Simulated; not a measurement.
## Energy, volume and coordination in AlAs₅

Level of theory: DFT PBE, scalar-relativistic, plane waves, PAW. All cells share a 420 eV cutoff and Γ-centred k meshes spaced about 0.3 Å⁻¹ or finer (0.25 for metals, 2π included). No spin polarisation.

All energies are static (0 K, no zero-point motion). Rows are sorted by volume; energies count from the lowest form computed. Coordination counts As atoms around Al (those within 1.25 times the shortest such distance or 1.15 times the sum of covalent radii; a plus sign parts nearer from farther groups).

```csv
row,form,source,atoms,coordination,V (Å³/atom),gap on mesh (eV),ΔE (meV/atom)
1,P6/mmm,invented,6,Al 8,19.4,0,241
2,P-3m1,invented,6,Al 6,23.2,0,188
3,P-3m1,invented,12,Al 3+1,24.0,0,0
4,P3m1,invented,6,Al 3+1,24.1,0,?
5,P-6m2,invented,6,Al 5,24.4,0,170
```

The cell of row 4:

```xyz
6
Lattice="3.8610 0.0000 0.0000 -1.9305 3.3437 0.0000 0.0000 0.0000 11.1893" Properties=species:S:1:pos:R:3 pbc="T T T"
Al    0.0000    0.0000   11.0815
As    0.0000    2.2292    0.7526
As    0.0000    0.0000    8.4697
As    0.0000    2.2292    7.2093
As    1.9305    1.1146    3.2116
As    0.0000    0.0000    4.5104
```

**Question.** Estimate the missing energy, and say where the row ranks.

**Answer.** 56 meV/atom, which puts it above row 3 and below row 5. Counting As atoms around Al, row 4 and the lowest form (row 3) both have Al 3+1. Row 4 and the lowest form (row 3) both hold As–As nets.

An observed structure of this formula, if there is one, may be missing.

Weakly bound directions are ill-defined at this level, which has no dispersion term (P-3m1 at 24.0 Å³/atom, P3m1), and this can change margins and order among such cells. The zero gap of P-3m1 at 24.0 Å³/atom may come from the functional, which often closes small gaps, or the cell may be a true semimetal. Cells relaxed within their symmetry can be saddle points. Some candidate types were left out of the draw beforehand, so a known form may be missing.

Among these cells the energy rises with the number of As neighbours around Al, from the 3+1 form through five and six to eight. Volume alone doesn't explain the order, since the roomiest cell, row 5, still lies at 170 meV/atom. The likely reason is valence. Aluminium has three valence electrons and favours four directional bonds, as in zinc-blende AlAs, while arsenic favours three bonds and a lone pair. In row 4 an Al–As layer sits against buckled arsenic nets like those of grey arsenic, and the longer fourth Al contact is plausibly a donor bond from a net's lone pair. Higher coordination forces electron-poor multicentre bonding and disrupts this pattern.

The estimated 56 meV/atom between the two 3+1 forms shows that local coordination doesn't settle everything. Stacking and the alignment of polar layers may contribute, alongside the missing dispersion. The ranking doesn't show that any AlAs₅ form would survive against separation into AlAs and elemental arsenic, the outcome expected from known Al–As chemistry.

Cost: 10 of the runs behind this (inputs of 6 to 12 atoms; 1 unconverged or failed) lasted 41 s to 7.3 min of wall time each (median 84 s), on 1 to 4 threads of AMD EPYC 7R43 (Zen 3). Launch command of the longest: `dft run input.yaml --threads 1 --pin off --max-ram 2560MiB --backend cpu --events-out ev --progress --plain --runs-dir out`. The hosts were shared, so the times are rough. The program was a development build.
